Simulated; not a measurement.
Fluorite MgBr2, relaxed with r2SCAN, was run in a PAW code under altered settings. All numbers are computed, without spin polarisation but where a row says otherwise.

```
CELL_PARAMETERS angstrom
0.00000 3.40130 3.40130
3.40130 0.00000 3.40130
3.40130 3.40130 0.00000
ATOMIC_POSITIONS crystal
Mg 0.00000 0.00000 0.00000
Br 0.25000 0.25000 0.25000
Br 0.75000 0.75000 0.75000
```

The base run's other keys:
```yaml
kpoints:
  mp_grid: { grid: [4, 4, 4] }
hamiltonian:
  xc: hse06
scf:
  occupations: { method: fixed }
  n_extra_bands: 4
```

It takes 11 iterations with 1471 plane waves at 420 eV and 8 k points, and leaves a mean stress of -0.24 GPa. The gap over this mesh is 2.839 eV.

Outcomes, with energy and stress as changes against the base:
```
                                  setting    outcome  ΔF (meV/atom)  Δ mean stress (GPa)  gap on the mesh (eV)  iterations
                scf.exx.max_outer_iter: 1    refused              –                    –                     –           –
 PBE hybrid, exx coeff 0.3, omega 0.1 1/Å  converged              –                 -0.2                 3.442          13
 PBE hybrid, exx coeff 0.3, omega 0.5 1/Å  converged              –                 +0.1                 2.458          11
PBE hybrid, exx coeff 0.15, omega 0.1 1/Å  converged              –                 +0.3                 2.586          10
     scf.convergence.dr2_threshold: 1e-12  converged            0.0                  0.0                 2.839          17
```
A dash marks a value that wasn't obtained or can't be compared. Stress is positive in compression.

- scf.exx.max_outer_iter: 1. The program doesn't start. Error: invalid value for `scf.exx.max_outer_iter`: an exchange loop that starts behind the semilocal warm-up accepts no state before cycle 2, and this deck runs one: type 2 or more, or drop the key
- PBE hybrid, exx coeff 0.3, omega 0.1 1/Å. That is 30 % exact exchange, screened with ω = 0.1 1/Å, against HSE06's 25 % screened at 0.208 1/Å. The mean stress moves by -0.2 GPa and the gap on the mesh by +0.603 eV (to 3.442). Totals of different functionals aren't comparable. The program warns that on this mesh the truncation of the exchange isn't bounded, so part of the change can be an error of the mesh.
- PBE hybrid, exx coeff 0.3, omega 0.5 1/Å. That is 30 % exact exchange, screened with ω = 0.5 1/Å, against HSE06's 25 % screened at 0.208 1/Å. The mean stress moves by +0.1 GPa and the gap on the mesh by -0.380 eV (to 2.458). Totals of different functionals aren't comparable.
- PBE hybrid, exx coeff 0.15, omega 0.1 1/Å. That is 15 % exact exchange, screened with ω = 0.1 1/Å, against HSE06's 25 % screened at 0.208 1/Å. The mean stress moves by +0.3 GPa and the gap on the mesh by -0.252 eV (to 2.586). Totals of different functionals aren't comparable. The program warns that on this mesh the truncation of the exchange isn't bounded, so part of the change can be an error of the mesh.

Within 1 meV an atom, 0.1 GPa and 0.005 eV of the base stay: scf.convergence.dr2_threshold: 1e-12.

The runs are scalar-relativistic, without spin-orbit coupling.

The stress of a hybrid is loosely converged in these runs.

The meshes of the hybrids are coarse, so their gaps aren't converged to the digits shown.

Run times: 5 of the runs behind this (inputs of 3 atoms) took 10 to 11 s of wall time each (median 10 s), on 4 threads (processor not recorded). Of these: HSE06 single point, 10 s. Launch command: `dft run input.yaml --threads 4 --pin off --max-ram 3686MiB --backend cpu --events-out ev --progress --plain --runs-dir out`. The program was a development build.
